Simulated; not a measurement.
**Structural relaxation of random alloy of the diamond Si-Ge line, x = 0.25 (64 atoms)**

Aim: bring random alloy of the diamond Si-Ge line, x = 0.25 (64 atoms) to a nearby minimum of the energy and see what moves.

Method: Kohn-Sham DFT, PBE, PAW (set soft_2), plane waves.

## 1. The starting structure

The cell holds 64 atoms: 48 Si and 16 Ge. Cell: a = 11.084 Å, b = 11.084 Å, c = 11.084 Å, α = 90.0°, β = 90.0°, γ = 90.0°. It derives from Si and Ge (diamond Si-Ge), repeated 2×2×2. Diamond Si-Ge: 64 atoms, 16 of 64 Si sites given to Ge at random, cell and internal coordinates interpolated linearly between the end members (Vegard's rule); not relaxed, displaced by a Gaussian of 0.02 Å. Lattice constants are starting values near those of PBE.

What the set-up can't give: The host structure and its lattice constant were typed by rule, without a check against the phase diagram. Only the Γ point is sampled in the main run, in a cell whose shortest periodic width is 11 Å.

## 2. Single point at the start

The forces at the start show how far the geometry lies from a minimum of this functional.

input.yaml reads:

```yaml
crystal:
  lattice:
    - [11.0835, 0.0, 0.0]
    - [0.0, 11.0835, 0.0]
    - [0.0, 0.0, 11.0835]
  atoms:
    - { symbol: Si, position: [0.99925, 0.9999, 0.99615] }
    - { symbol: Ge, position: [0.12796, 0.12176, 0.12348] }
    - { symbol: Ge, position: [0.00091, 0.24775, 0.24809] }
    - { symbol: Si, position: [0.12336, 0.376, 0.37914] }
    - { symbol: Si, position: [0.25007, 0.99798, 0.25097] }
    - { symbol: Ge, position: [0.37392, 0.12497, 0.37712] }
    - { symbol: Si, position: [0.24865, 0.25002, 0.99842] }
    - { symbol: Ge, position: [0.37472, 0.37546, 0.12322] }
    - { symbol: Si, position: [0.99939, 0.99957, 0.49885] }
    - { symbol: Ge, position: [0.12286, 0.12244, 0.62472] }
    - { symbol: Si, position: [0.99951, 0.25403, 0.74561] }
    - { symbol: Si, position: [0.1252, 0.37567, 0.87745] }
    - { symbol: Si, position: [0.25091, 0.99848, 0.75] }
    - { symbol: Si, position: [0.37598, 0.12443, 0.87639] }
    - { symbol: Ge, position: [0.24663, 0.25312, 0.50265] }
    - { symbol: Ge, position: [0.37439, 0.3761, 0.62509] }
    - { symbol: Ge, position: [0.9985, 0.50016, 0.00181] }
    - { symbol: Si, position: [0.12431, 0.62432, 0.12487] }
    - { symbol: Si, position: [0.00078, 0.75231, 0.24885] }
    - { symbol: Si, position: [0.12592, 0.87539, 0.37165] }
    - { symbol: Ge, position: [0.24924, 0.49976, 0.24993] }
    - { symbol: Si, position: [0.37559, 0.62132, 0.37508] }
    - { symbol: Si, position: [0.24878, 0.7474, 0.00095] }
    - { symbol: Si, position: [0.37633, 0.87382, 0.12652] }
    - { symbol: Si, position: [0.99931, 0.50012, 0.49802] }
    - { symbol: Si, position: [0.12786, 0.6202, 0.62483] }
    - { symbol: Si, position: [0.00125, 0.74633, 0.74966] }
    - { symbol: Si, position: [0.12486, 0.87649, 0.87725] }
    - { symbol: Si, position: [0.24927, 0.4975, 0.75247] }
    - { symbol: Ge, position: [0.3772, 0.62417, 0.87563] }
    - { symbol: Si, position: [0.25069, 0.75102, 0.50037] }
    - { symbol: Si, position: [0.37754, 0.87186, 0.62688] }
    - { symbol: Ge, position: [0.50069, 0.99961, 0.00212] }
    - { symbol: Si, position: [0.62077, 0.1271, 0.1257] }
    - { symbol: Si, position: [0.49796, 0.25078, 0.24945] }
    - { symbol: Ge, position: [0.62967, 0.37831, 0.3758] }
    - { symbol: Si, position: [0.7487, 0.99895, 0.24941] }
    - { symbol: Si, position: [0.87399, 0.12337, 0.37393] }
    - { symbol: Si, position: [0.7495, 0.24907, 0.99874] }
    - { symbol: Si, position: [0.87332, 0.3796, 0.12234] }
    - { symbol: Ge, position: [0.49816, 0.00078, 0.49942] }
    - { symbol: Ge, position: [0.62576, 0.12644, 0.62728] }
    - { symbol: Si, position: [0.50136, 0.24821, 0.752] }
    - { symbol: Si, position: [0.62182, 0.37479, 0.8741] }
    - { symbol: Ge, position: [0.74809, 0.00107, 0.74967] }
    - { symbol: Ge, position: [0.87684, 0.12232, 0.87653] }
    - { symbol: Si, position: [0.7509, 0.25023, 0.49744] }
    - { symbol: Si, position: [0.87455, 0.37221, 0.62124] }
    - { symbol: Si, position: [0.50592, 0.50175, 0.00323] }
    - { symbol: Si, position: [0.62423, 0.62626, 0.12626] }
    - { symbol: Si, position: [0.50109, 0.75001, 0.24959] }
    - { symbol: Si, position: [0.62127, 0.8761, 0.37576] }
    - { symbol: Si, position: [0.75202, 0.49951, 0.25314] }
    - { symbol: Si, position: [0.87419, 0.62273, 0.37669] }
    - { symbol: Si, position: [0.74915, 0.74774, 0.00023] }
    - { symbol: Si, position: [0.87637, 0.87544, 0.1259] }
    - { symbol: Si, position: [0.50741, 0.50148, 0.50276] }
    - { symbol: Si, position: [0.62142, 0.62566, 0.6264] }
    - { symbol: Si, position: [0.49934, 0.74842, 0.75072] }
    - { symbol: Si, position: [0.62443, 0.87393, 0.87707] }
    - { symbol: Si, position: [0.75241, 0.50055, 0.74918] }
    - { symbol: Si, position: [0.87593, 0.6265, 0.87614] }
    - { symbol: Si, position: [0.74738, 0.74939, 0.50065] }
    - { symbol: Si, position: [0.87612, 0.87673, 0.62637] }
kpoints:
  mp_grid: { grid: [1, 1, 1] }
hamiltonian:
  xc: pbe
scf:
  occupations: { method: fermi_dirac, width: 0.025 }
output:
  forces: true
```

On the command line:

```
$ dft run input.yaml --threads 4 --pin off --max-ram 8192MiB --backend cpu --events-out ev --progress --plain --runs-dir out
```

The program printed:

```text
Engine: dft, aarch64-unknown-linux-gnu
Pseudopotentials: kind: paw
Pseudopotential: Si, paw, valence charge 4, recommended cutoff 420 eV (normal), Si.paw
Pseudopotential: Ge, paw, valence charge 14, recommended cutoff 420 eV (normal), Ge.paw
[... 5 lines on functional and potentials left out ...]
Crystal: 64 atoms, lattice volume = 1361.541 Å³
Basis set: ecut = 420 eV, 26745 PW (Γ), exchange–correlation on 150×150×150 points (8 copies of the dense FFT grid, shifted against one another)
Bands: 272, of which v1, the nominal top of the filled ones, is band 208 counted from 1 (207 counted from 0)
Symmetry: 1 space group operations
Space group: P1 (ITA 1), of the structure as read, at distance tolerance 1.1e-4 Å
k-points: 1
[... 5 lines on functional and potentials left out ...]
Initial density: superposition of atomic densities (neutral atoms: chi_scale 0, normalization atom), corrected by the library's trained network
Initial wavefunctions: pseudopotential atomic-orbital guess
Functional: x = pbe(κ = 0.804, μ = 0.219515), c = pbe(β = 0.066725)
SCF iter   1: F=—  HF=-99229.943664 eV  |F-HF|=—  |Δ(HF+E_count)|=         —  Δρ=1.89e-3  dr2=9.41e-2  ethr=1.77e-3  ⟨swp⟩=7.0  Hψ=1236  notcnv=0  defer=20
preconditioner: auto → Resta (q_TF=auto, 2.239 Å⁻¹)  ε∞=5.1  [insulator: Δε(μ)=0.630 eV  Ē_g=7.907 eV  σ=0.025 eV  W_gap=1.00  n_scr=250 (ndim 8)  ℏωp=16.1 eV  f_vac=0.000  D(μ)=0.00/eV (n_scr^D=0)  ε∞_Penn≈5.1]
SCF iter   2: F=—  HF=-99229.923371 eV  |F-HF|=—  |Δ(HF+E_count)|=   2.03e-2  Δρ=1.13e-3  dr2=2.79e-2  ethr=2.26e-5  ⟨swp⟩=2.0  Hψ=385  notcnv=0  defer=43
SCF iter   3: F=—  HF=-99229.922567 eV  |F-HF|=—  |Δ(HF+E_count)|=   8.05e-4  Δρ=6.06e-4  dr2=5.67e-3  ethr=6.70e-6  ⟨swp⟩=2.0  Hψ=432  notcnv=0  defer=12
automatic band count: iteration 3 solves 241 bands in place of 272: the levels show a gap, and the empty bands left out lie too high to hold charge; the band table lists the bands solved (type scf.n_extra_bands for more)
SCF iter   4: F=—  HF=-99229.918930 eV  |F-HF|=—  |Δ(HF+E_count)|=   3.64e-3  Δρ=1.60e-4  dr2=4.96e-4  ethr=1.36e-6  ⟨swp⟩=2.0  Hψ=432  notcnv=0  defer=12
SCF iter   5: F=—  HF=-99229.919361 eV  |F-HF|=—  |Δ(HF+E_count)|=   4.31e-4  Δρ=5.86e-5  dr2=4.78e-5  ethr=1.19e-7  ⟨swp⟩=2.0  Hψ=432  notcnv=0  defer=12
SCF iter   6: F=—  HF=-99229.918759 eV  |F-HF|=—  |Δ(HF+E_count)|=   6.02e-4  Δρ=9.57e-6  dr2=1.34e-6  ethr=1.15e-8  ⟨swp⟩=2.0  Hψ=352  notcnv=0  defer=12
SCF iter   7: F=—  HF=-99229.918762 eV  |F-HF|=—  |Δ(HF+E_count)|=   3.02e-6  Δρ=3.16e-6  dr2=1.38e-7  ethr=3.23e-10  ⟨swp⟩=2.0  Hψ=432  notcnv=0  defer=12
SCF iter   8: F=-99229.918762 eV  HF=-99229.918762 eV  |F-HF|=2.46e-9  |Δ(HF+E_count)|=   5.85e-8  Δρ=1.15e-6  dr2=1.59e-8  ethr=2.40e-11  ⟨swp⟩=4.0  Hψ=788  notcnv=0
SCF 1 converged in 8 iterations: F = -99229.918762 eV  dr2 = 1.59e-8
  greatest PAW one-centre occupation: 0.998 electrons in one spin orbital (limit 2), on the Ge atom at site 14 (counted from 0), in its partial waves of l = 2
SCF converged after 8 iterations
Free energy (F): -99229.918762 eV
Harris-Foulkes:  -99229.918762 eV  (|F-HF|=2.46e-9)
Internal energy: -99229.918754 eV  (E = F + TS)
E sigma→0 (E₀):  -99229.918758 eV
Entropy (-TS):   -0.000008 eV (-0.000 meV/atom)
Fermi energy:    6.950227 eV
--- Per-component energies (eV) ---
  E_band       = -2438.082128
  E_kinetic    = 3715.575290
  E_local      = -54058.227247  (includes V_loc(G=0)·N_el)
  E_nonlocal   = 7942.775050
  E_hartree    = 24190.303363
  E_xc         = -3847.392457
  E_vxc        = -3264.552857  (∫ρ·V_xc dr)
  E_paw        = -56946.052107  (= ΣΔE_a)
  E_vpaw       = -5154.262431  (= ΣTr[D̂ρ^β])
  E_aug_tail   = 0.004384  (compensation charges beyond the density's cutoff)
  E_ewald      = -20226.905030
  E_smearing   = -0.000008  (= −TS)
  E_closure    = 0.000000  (closes the sum)
  Σ components = -99229.918762   (vs F -99229.918762, Δ=0.00e0)
--- Forces (eV/Å), atoms counted from 1 ---
  atom   1  Si     0.27825170    -0.64283420     0.73062673
  atom   2  Ge    -0.03711665    -0.15986458    -0.28215964
  atom   3  Ge    -0.37467159     0.62168691     0.27646028
  atom   4  Si    -0.26202238     0.07704162    -0.56066513
  atom   5  Si     0.34786095    -0.29485012    -0.15421721
  atom   6  Ge    -0.33958140     0.37413605    -0.69107000
  atom   7  Si     0.29601972    -0.11806847    -0.35948624
  atom   8  Ge     0.26689182    -0.18446616    -0.26197760
  atom   9  Si    -0.23537039    -0.37110802    -0.35672533
  atom  10  Ge    -0.05028645    -0.01722679     0.36345107
  atom  11  Si     0.08277889    -0.13251486     0.67808680
  atom  12  Si    -0.11900842    -0.32832170    -0.55257047
  atom  13  Si     0.24085277    -0.17661955     0.32213164
  atom  14  Si    -0.35321034     0.16652684    -0.38542155
[...]
atom  63  Si     0.12690943     0.21820638     0.07845024
  atom  64  Si     0.05546220    -0.66438035    -0.38178609
  max |Σ_I F_I| component: 8.39e-6 eV/Å
```

The job ended after 8.8 s (4 threads of Arm Neoverse V1, shared host; peak memory 1.4 GiB).

Read from the output:

```yaml
free_energy: -99229.9188 eV
free_energy_per_atom: -1550.4675 eV/atom
scf_cycles: 8
r_m_s_force_component: 0.3637 eV/Å
longest_force: 1.077 eV/Å
fermi_energy: 6.95 eV
```

The r.m.s. force component of 0.36 eV/Å sets the starting point.

Length of the force by element and coordination:

```tsv
element	coordination	atoms	mean length of the force (eV/Å)	spread	least	most
Ge	all	16	0.612	0.246	0.236	1.02
Si	all	48	0.584	0.208	0.215	1.08
```

## 3. Cell and atoms relaxed

The cell is relaxed with the atoms, since the starting lattice needn't suit this functional.

input.yaml, as its differences from that of step 2:

```diff
@@ -15 +15,5 @@
   forces: true
+relax:
+  f_tol: 0.04
+  max_steps: 150
+  cell: {}
```

The program printed:

```text
[...]
Crystal: 64 atoms, lattice volume = 1361.541 Å³
Basis set: ecut = 420 eV, 26745 PW (Γ), exchange–correlation on 150×150×150 points (8 copies of the dense FFT grid, shifted against one another)
Bands: 272, of which v1, the nominal top of the filled ones, is band 208 counted from 1 (207 counted from 0)
Symmetry: 1 space group operations
[...]
k-points: 1
[...]
SCF iter   1: F=—  HF=-99229.943664 eV  |F-HF|=—  |Δ(HF+E_count)|=         —  Δρ=1.89e-3  dr2=9.41e-2  ethr=1.77e-3  ⟨swp⟩=7.0  Hψ=1236  notcnv=0  defer=20
[...]
SCF iter   8: F=-99229.918762 eV  HF=-99229.918762 eV  |F-HF|=1.12e-8  |Δ(HF+E_count)|=   3.17e-8  Δρ=1.10e-6  dr2=1.42e-8  ethr=2.40e-11  ⟨swp⟩=4.0  Hψ=831  notcnv=0
SCF 1 converged in 8 iterations: F = -99229.918762 eV  dr2 = 1.42e-8
[...]
relax step   1: F+E_penalty+E_count = -99229.91876207 eV  Δ(F+E_penalty+E_count) = +0.000e0 eV  max|allowed force component| = 9.702e-1 eV/Å  Δτ_max = 0.0000 Å  P = +0.315 GPa  Ω = 1361.541 Å³  (8 SCF iters, dr2 threshold 1.00e-7 eV, accepted)
[...]
relax step   2: F+E_penalty+E_count = -99230.74123674 eV  Δ(F+E_penalty+E_count) = -8.225e-1 eV  max|allowed force component| = 2.127e-1 eV/Å  Δτ_max = 0.1086 Å  P = +0.052 GPa  Ω = 1364.065 Å³  energy of the carried Pulay correction = -3.247e-4 eV  (7 SCF iters, dr2 threshold 6.40e-6 eV, accepted)
[...]
relax step   3: F+E_penalty+E_count = -99230.78675102 eV  Δ(F+E_penalty+E_count) = -4.551e-2 eV  max|allowed force component| = 1.499e-2 eV/Å  Δτ_max = 0.0256 Å  P = +0.014 GPa  Ω = 1364.692 Å³  energy of the carried Pulay correction = -4.053e-4 eV  (5 SCF iters, dr2 threshold 2.83e-6 eV, accepted)
[...]
relax step   4: F+E_penalty+E_count = -99230.78728148 eV  Δ(F+E_penalty+E_count) = -5.305e-4 eV  max|allowed force component| = 2.021e-3 eV/Å  Δτ_max = 0.0026 Å  P = +0.001 GPa  Ω = 1364.917 Å³  energy of the carried Pulay correction = -4.341e-4 eV  (6 SCF iters, dr2 threshold 1.19e-8 eV, accepted)
[...]
relax step   5: F+E_penalty+E_count = -99230.78727643 eV  Δ(F+E_penalty+E_count) = +5.046e-6 eV  max|allowed force component| = 2.024e-3 eV/Å  Δτ_max = 0.0000 Å  P = +0.002 GPa  Ω = 1364.917 Å³  stress off target by 4.29e-3 GPa  SCF on the basis re-selected at this cell (its energy is not comparable with the rows above)  (5 SCF iters)
basis re-selected at this cell: Δ(F+E_penalty+E_count) = +5.046e-6 eV, ΔP = +0.001 GPa vs the last step (what re-selecting the basis moved, of the pressure what is left beyond the Pulay correction that the steps carried, after the strain that the cell walked since its last selection, [...]
SCF converged after 5 iterations
Free energy (F): -99230.787276 eV
[...]
Internal energy: -99230.787266 eV  (E = F + TS)
E sigma→0 (E₀):  -99230.787271 eV
Entropy (-TS):   -0.000011 eV (-0.000 meV/atom)
Fermi energy:    6.897112 eV
[...]
--- Forces (eV/Å), atoms counted from 1 ---
  atom   1  Si    -0.00068380     0.00056405    -0.00064895
  atom   2  Ge    -0.00016271    -0.00103603    -0.00065764
  atom   3  Ge    -0.00027334     0.00079421    -0.00008995
  atom   4  Si     0.00079909    -0.00070348     0.00022926
  atom   5  Si     0.00015785     0.00106797    -0.00030467
  atom   6  Ge    -0.00005652    -0.00059664    -0.00071771
  atom   7  Si    -0.00022296    -0.00054795     0.00074566
  atom   8  Ge     0.00109879    -0.00003359     0.00018872
  atom   9  Si    -0.00051145    -0.00006188    -0.00020557
  atom  10  Ge    -0.00046880    -0.00076926    -0.00052315
  atom  11  Si     0.00084248     0.00045713    -0.00002893
  atom  12  Si     0.00124026    -0.00046702    -0.00055795
  atom  13  Si    -0.00021081     0.00073154     0.00015595
  atom  14  Si    -0.00045637     0.00025988    -0.00016372
[...]
atom  63  Si     0.00084609     0.00024197     0.00035008
  atom  64  Si     0.00031357     0.00070769     0.00118885
  max |Σ_I F_I| component: 3.26e-6 eV/Å
--- Stress (GPa, compression-positive) ---
        0.004237       0.000530      -0.000039
        0.000530      -0.001217      -0.000352
       -0.000039      -0.000352       0.001854
  P = ⅓ Tr σ = 0.0016 GPa (0.016 kbar)
--- Relaxed structure (4 steps of the walk, 4 accepted, 1 SCFs on fresh bases) ---
  F+E_penalty+E_count = -99230.78727643 eV   max|allowed force component| = 2.024e-3 eV/Å   (the final SCF, on the basis selected at the relaxed cell)
  cell:  # Å, volume = 1364.9165 Å³
    - [11.092338, 0.000480064, -0.000275365]
    - [0.000480064, 11.091989, -0.000700372]
    - [-0.000275365, -0.000700372, 11.093627]
  atoms:
    - { symbol: Si, position: [1.000024, 0.995100, 1.000255] }
    - { symbol: Ge, position: [0.126625, 0.121814, 0.123009] }
    - { symbol: Ge, position: [-0.00337395, 0.250813, 0.251849] }
    - { symbol: Si, position: [0.121002, 0.378838, 0.377088] }
[...]
- { symbol: Si, position: [0.877091, 0.870436, 0.622086] }
```

Wall time 43 s (4 threads); peak memory 1.4 GiB.

Step by step:

```tsv
step	energy less that of the first step (eV)	largest force component (eV/Å)	pressure (GPa)	volume (Å³)
1	0.0000	0.9702	0.32	1361.54
2	-0.8225	0.2127	0.05	1364.07
3	-0.8680	0.0150	0.01	1364.69
4	-0.8685	0.0020	0.00	1364.92
5*	-0.8685	0.0020	0.00	1364.92
```

Relaxation steps marked * repeat the geometry before them on a plane-wave basis chosen anew for their cell, so energy and pressure can jump there.

```tsv
cell as run	before	after	change
a (Å)	11.084	11.092	+0.1 %
b (Å)	11.084	11.092	+0.1 %
c (Å)	11.084	11.094	+0.1 %
volume (Å³/atom)	21.27	21.33	+0.2 %
```

The atoms that moved most (Å, as changes of fractional coordinates times the final cell):

```tsv
atom	dx	dy	dz	length
Si52	0.075	-0.054	-0.035	0.099
Si22	0.018	0.082	0.035	0.091
Si64	0.011	-0.070	-0.047	0.085
Si34	0.079	-0.022	0.011	0.083
Ge6	0.010	-0.023	-0.079	0.083
Ge45	0.043	-0.067	0.011	0.081
Si57	-0.064	0.039	-0.020	0.078
Ge3	-0.047	0.034	0.042	0.072
```

The relaxation changed the energy by -13.6 meV/atom, and atoms moved by 0.053 Å r.m.s., 0.099 Å at most.

## 4. Structure statistics after relaxation

Bonds before and after, by the cutoffs listed below:

```tsv
pair	bonds before	bonds after	mean before (Å)	mean after (Å)	spread before (Å)	spread after (Å)
Si-Si	73	73	2.397	2.381	0.028	0.008
Si-Ge	46	46	2.403	2.422	0.029	0.007
Ge-Ge	9	9	2.406	2.467	0.024	0.011
```

Density 3.05 g/cm³, 21.33 Å³ an atom.

g(r), total and by pair (bins of 0.2 Å):

```tsv
r (Å)	total	Si-Si	Si-Ge	Ge-Ge
2.30	3.43	6.10	0.00	0.00
2.50	2.46	0.00	5.55	6.25
2.70	0.00	0.00	0.00	0.00
2.90	0.00	0.00	0.00	0.00
3.10	0.00	0.00	0.00	0.00
3.30	0.00	0.00	0.00	0.00
3.50	0.00	0.00	0.00	0.00
3.70	0.00	0.00	0.00	0.00
3.90	6.36	6.58	6.07	6.05
4.10	0.26	0.09	0.44	0.79
4.30	0.00	0.00	0.00	0.00
4.50	2.46	2.64	2.28	1.84
4.70	2.36	2.26	2.27	3.75
4.90	0.00	0.00	0.00	0.00
5.10	0.00	0.00	0.00	0.00
5.30	0.00	0.00	0.00	0.00
5.50	1.50	1.52	1.55	0.97
5.70	0.16	0.07	0.29	0.13
5.90	0.33	0.44	0.22	0.00
6.10	2.46	2.30	2.72	2.30
6.30	0.00	0.00	0.00	0.00
6.50	0.00	0.00	0.00	0.00
6.70	2.65	2.71	2.67	1.95
6.90	1.77	1.64	1.93	1.91
7.10	1.16	1.17	1.07	1.66
7.30	1.45	1.47	1.48	1.14
7.50	0.00	0.00	0.00	0.00
7.70	0.29	0.27	0.34	0.21
```

Bonds by pair of elements; cutoffs follow the first minimum of g(r), held within bounds set by covalent radii, and pairs that aren't listed don't count as bonded:

```tsv
pair A-B	cutoff (Å)	bonds	mean length (Å)	spread (Å)	shortest (Å)	B about A	A about B
Si-Si	2.77	73	2.38	0.008	2.36	3.04	3.04
Si-Ge	2.83	46	2.42	0.007	2.40	0.958	2.88
Ge-Ge	2.88	9	2.47	0.011	2.46	1.12	1.12
```

How many atoms have how many bonded neighbours:

```tsv
element	mean	4
Ge	4	16
Si	4	48
```

Bond angles, per cent of each kind in bins of 5°:

```tsv
angle (°)	Si-Si-Si	Ge-Si-Si	Si-Ge-Si	Ge-Ge-Si	Ge-Si-Ge
105–110	60.1	87.3	55.1	92.5	94.4
110–115	39.9	12.7	44.9	7.5	5.6
```

Bond angles (no mean is given where the spread exceeds 20°):

```tsv
angle	count	mean (°)	spread (°)
Si-Si-Si	168	110	0.9
Ge-Si-Si	102	109	0.8
Si-Ge-Si	49	110	0.9
Ge-Ge-Si	40	109	0.9
Ge-Si-Ge	18	108	0.9
```

Rings of the network by King's shortest-path rule, up to 12 atoms, one path for each pair of neighbours; H, halogens, alkali and alkaline-earth atoms are left out:

```tsv
ring size (atoms)	rings	per network atom
6	128	2
```

By these cutoffs all Ge atoms have 4 and all Si atoms have 4 bonded neighbours. The Si-Si-Si angle averages 110° with a spread of 0.9°. All rings counted have 6 atoms.

[end of part 1 of 3]

[Long decimals in the printed logs are rounded to 6 places.]

[Logs are printed without paths, hosts, clocks, repeated set-up lines and the standing remarks that a program may print on its own settings, such as how far it seeks lower states.]

[Hosts, paths, dates, database ids (printed as entryN), source tags and the programs' standing remarks are cut or masked in the printed files.]

[A walk said to have stopped at its limit may instead have ended on an SCF cycle that didn't converge.]
